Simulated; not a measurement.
Mo3Se4 at a changed volume: Electric field gradients

The cell is a COD entry, relaxed with PBE at fixed cell and then changed (volume scaled by 1.06, ions relaxed).

Space group R-3:H (No. 148); a = 9.7322, c = 11.4299 Å, γ = 120.00°.

```
site  Wyckoff  site symmetry       x       y       z
  Mo      18f              1  0.8336  0.8499  0.3980
 Se7      18f              1  0.9685  0.6774  0.4173
Se13       6c             3.  0.0000  0.0000  0.2205
```

One atom of each set is listed; the run and its k-mesh use a cell of 14 atoms with edges of 6.79, 6.79, 6.79 Å.

Method: Kohn–Sham DFT, PBE, plane waves and PAW, scalar-relativistic, 420 eV cutoff, Γ-centred 6×6×6 k-points, Fermi–Dirac smearing 0.05 eV.

V_zz is the principal component of the electric field gradient with the largest magnitude, η = (V_xx − V_yy)/V_zz and C_Q = eQV_zz/h.

⁹⁷Mo: I = 5/2, Q = 255.0 mb. Nuclear quadrupole moments: year-2017 set (Pyykkö).

| site | atoms | first shell | V_zz (10²¹ V/m²) | η | C_Q (MHz) |
| --- | --- | --- | --- | --- | --- |
| Mo | 6 | 5 Se at 2.55–2.67 Å; also 4 Mo at 2.68–2.80 Å | 2.98 | 0.74 | 18.3 |
| Se7 | 6 | 4 Mo at 2.56–2.67 Å | -8.46 | 0.71 | – |
| Se13 | 2 | 3 Mo at 2.55 Å | -4.91 | 0.00 | – |

An axis of threefold or higher order runs through Se13, so V_zz lies along it and η is zero.

Se has no stable isotope with a ground-state quadrupole moment in the table, so no C_Q is given.

The run finds no gap above 0.1 eV (a metal, or nearly one), so the gradients can move by 10 % or more with the k-mesh. Without spin–orbit coupling (the program notes it for Mo) the gradients can shift by some per cent, and by up to a factor of two, as the program warns.

The relaxation (5 steps) took 1.9 min of wall time (6.8 min of CPU time) and 2.1 GiB at its peak, on 4 threads of Intel Xeon Platinum 8259CL CPU @ 2.50GHz (Skylake/Cascade Lake) (x86_64; 16 cores open to the job, memory cap 8.0 GiB, no GPU), a shared host with a load of 0.4 a core.
